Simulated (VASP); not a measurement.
## SiSe2: electric field gradients with PBE

The system is SiSe2.

```
Si Se
1.0
     0.00000    3.18458    3.18458
     3.18458    0.00000    3.18458
     3.18458    3.18458    0.00000
Si Se
1 2
Direct
  0.00000 0.00000 0.00000
  0.25000 0.25000 0.25000
  0.75000 0.75000 0.75000
```

Measurements of this composition are mostly on another form, of space group No. 72.

| Item | Value |
| --- | --- |
| Program | VASP 6.6.1 |
| Task | electric field gradients |
| Functional | PBE |
| Potentials or basis | VASP PAW PBE potentials, release 64 (Si, Se) |
| Cutoff | 520 eV |
| k mesh | 11 × 11 × 11 |
| Occupations | fermi-dirac, width 0.03 eV |
| Spin | no spin polarisation |
| Dipole correction | no |
| Further INCAR settings | ALGO = Fast; EDIFF = 1e-08; NBANDS = 15 |

| Property | Result |
| --- | --- |
| Pressure | 0.1 GPa |
| Band gap on the k mesh | none (metal or under the smearing width) |

Levels at points of the mesh, in eV from the Fermi level:
```tsv
k point	band 6	band 7	band 8	band 9	band 10	band 11
(0.00, 0.00, 0.00)	-3.63	-1.89	-1.89	-1.89	1.78	1.78
```

Electric field gradients, principal values (V/Å²):
| atom | Vxx | Vyy | Vzz |
| --- | --- | --- | --- |
| 1 Si | 0.000 | 0.000 | 0.000 |
| 2 Se | 0.000 | 0.000 | 0.000 |
| 3 Se | 0.000 | 0.000 | 0.000 |

Wall time 64 s on 1 thread of Intel(R) Xeon(R) Platinum 8488C (Sapphire Rapids), on a shared host, peak memory 0.23 GiB.
